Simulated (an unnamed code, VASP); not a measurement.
## Two plane-wave programs on ZnF2

```
Zn F
1.0
     5.04089    0.00000    0.00000
     0.00000    5.04089    0.00000
     0.00000    0.00000    5.04089
Zn F
4 8
Direct
  0.00000 0.00000 0.00000
  0.50000 0.00000 0.50000
  0.50000 0.50000 0.00000
  0.00000 0.50000 0.50000
  0.34277 0.34277 0.34277
  0.65723 0.65723 0.65723
  0.15723 0.65723 0.84277
  0.84277 0.34277 0.15723
  0.84277 0.15723 0.65723
  0.15723 0.84277 0.34277
  0.65723 0.84277 0.15723
  0.34277 0.15723 0.84277
```

Alike in both runs: functional PBE; k mesh 5 × 5 × 5; no spin polarisation.

The unnamed code relaxed the structure, and its values are those at the end. VASP's run is a single point on that final structure, the one shown.

|  | VASP | unnamed code |
| --- | --- | --- |
| version | VASP 6.6.1 | unnamed code |
| potentials or method | VASP PAW PBE potentials, release 64 (Zn, F) | scalar-relativistic, plane waves, PAW |
| plane-wave cutoff (eV) | 520 | 560 |
| occupations | gaussian, width 0.01 eV | fixed |
| valence electrons in the cell | 104 | 104 |

```csv
,VASP,unnamed code,unnamed code less VASP
gap on the k mesh at the Fermi level (eV),3.46,3.53,+0.067
least direct gap on the mesh (eV),3.46,3.53,+0.067
pressure (GPa),5.6,5.0,-0.58
```

Cost of the runs:

- unnamed code: 22 s of wall time on 3 threads of an Arm Neoverse V2, started by `dft run input.yaml --threads 3 --pin off --max-ram 8192MiB --backend cpu --events-out ev --progress --plain --runs-dir out`.

Each run was timed once on a shared host, so it is rough. The unnamed code's time covers its whole relaxation, of 6 steps. The unnamed code was a development build. These times show the scale of the cost.
